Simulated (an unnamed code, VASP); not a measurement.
# One calculation of In3Sb, two programs

```xyz
4
Lattice="-3.0855 3.0855 3.0855 3.0855 -3.0855 3.0855 3.0855 3.0855 -3.0855" Properties=species:S:1:pos:R:3 pbc="T T T"
In    3.0855    0.0000    0.0000
In    0.0000    3.0855    0.0000
In    0.0000    0.0000    3.0855
Sb    0.0000    0.0000    0.0000
```

Alike in both runs: functional PBE; k mesh 4 × 4 × 4; occupations gaussian, width 0.1 eV; no spin polarisation.

The unnamed code relaxed the structure, and its values are those at the end. VASP's run is a single point on that final structure, the one shown.

```csv
,VASP,unnamed code
version,VASP 6.6.1,unnamed code
potentials or method,"VASP PAW PBE potentials, release 64 (In_d, Sb)","scalar-relativistic, plane waves, PAW"
plane-wave cutoff (eV),520,420
valence electrons in the cell,44,54
```

```csv
,VASP,unnamed code,unnamed code less VASP
gap on the k mesh at the Fermi level (eV),none,none,-
pressure (GPa),-0.1,-0.2,-0.04
```

A gap of «none» marks a metal or a gap that the smearing closes. The two sets of potentials don't hold the same shells in valence.

The runs have no spin-orbit coupling, so splittings on Sb are missing.

How long it took:

|  | unnamed code | VASP |
| --- | --- | --- |
| wall time | 13 s | not given |
| run on | 1 thread | 1 core |
| processor | Arm Neoverse V1 | AMD EPYC 9R45 (Zen 5) |
| launch command | `dft run input.yaml --threads 1 --pin off --max-ram 2048MiB --backend cpu --events-out ev --progress --plain --runs-dir out` | `mpirun -np 1 vasp_std > vasp.out` |

Each time is that of a single run on a shared host, so it is rough. The unnamed code's time covers its whole relaxation, of 5 steps. The unnamed code was a development build.
